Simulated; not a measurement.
**Reading a calculation: KLuO2 (NaFeO2-type structure)**

Level of theory: DFT, PBEsol, scalar-relativistic, no spin polarisation; plane waves to 420 eV with PAW datasets, Γ-centred 10×10×10 mesh, 0.05 eV Gaussian smearing. The datasets are the program's generated set soft_2.

The start was a prototype's sites filled with these elements, not a measured cell.

The relaxed structure (symmetry read at 0.01 Å). The structure is trigonal, space group R-3m (No. 166). The conventional cell has a = 3.358 Å, b = 3.358 Å, c = 18.410 Å, α = 90.00°, β = 90.00°, γ = 120.00°. K (site symmetry -3m) is surrounded by 6 O at 2.74 Å. Around Lu (site symmetry -3m) lie 6 O at 2.25 Å. O (site symmetry 3m) has 3 Lu at 2.25 Å as nearest neighbours. (Neighbours are counted to 15 % beyond the shortest distance.)

Results at this level of theory:

* Volume: 14.98 Å³/atom
* Band gap: 3.66 eV
* Smallest direct gap: 3.68 eV
* f electrons (orthogonalised atomic orbitals): Lu 13.99
* Formation energy from the elements (0 K, uncorrected): -2.82 eV/atom
* Bulk modulus (Birch–Murnaghan): 93 GPa
* Pressure derivative B0′: 4.7

Should it be a metal or an insulator?

Formal charges K⁺, Lu³⁺, O²⁻ balance and leave closed shells on every ion, so a band insulator is expected, and the gap is 3.66 eV.

What kind of gap is it?

It is indirect by only 0.02 eV, as good as direct: 3.66 eV. Within 0.6 eV of the edges the projected states are 75 % O 2p at the top of the valence band and 64 % Lu 5d at the bottom of the conduction band. The valence edge mixes anion p with metal states, so the bond is partly covalent and the gap isn't a plain transfer from O to Lu.

What fixes the bond lengths?

Shannon's ionic radii give a check on the bond lengths: K⁺ with 6 neighbours 1.38 Å + O²⁻ 1.40 Å = 2.78 Å against a computed mean of 2.74 Å; Lu³⁺ with 6 neighbours 0.86 Å + O²⁻ 1.40 Å = 2.26 Å against a computed mean of 2.25 Å. Sums and bonds agree within 3 %, so ion sizes set the bond lengths.

How stiff is it, in energy terms?

B0·V0 = 92.6 GPa × 14.98 Å³ = 8.66 eV/atom sets the scale: near the minimum ΔE ≈ ½ B0 V0 x², with x = V/V0 − 1, and a pressure of 0.9 GPa squeezes the volume by about 1 %. At the ends of the curve: x = −4.0 % predicts 7.0 meV/atom and the run gives 7.5; x = +4.0 % predicts 6.9 meV/atom and the run gives 6.4. Compression costs more and expansion less than the parabola says, since the crystal stiffens as it shrinks; B0′ measures that.

Kohn–Sham gaps of semilocal functionals lie under measured ones, often by a third or more. For elements this heavy, spin–orbit coupling would shift levels and gaps; it isn't included here.

Wall-clock times with 4 atoms in the input, where recorded: PBEsol fixed-volume relaxation (4 runs), 24 to 35 s each; PBEsol single point, 27 s. They ran on 4 threads (processor not recorded). Launch command: `dft run input.yaml --threads 4 --pin off --max-ram 4096MiB --backend cpu --events-out ev --progress --plain --runs-dir out`. The times give a sense of scale, and aren't a controlled comparison. The program was a development build.
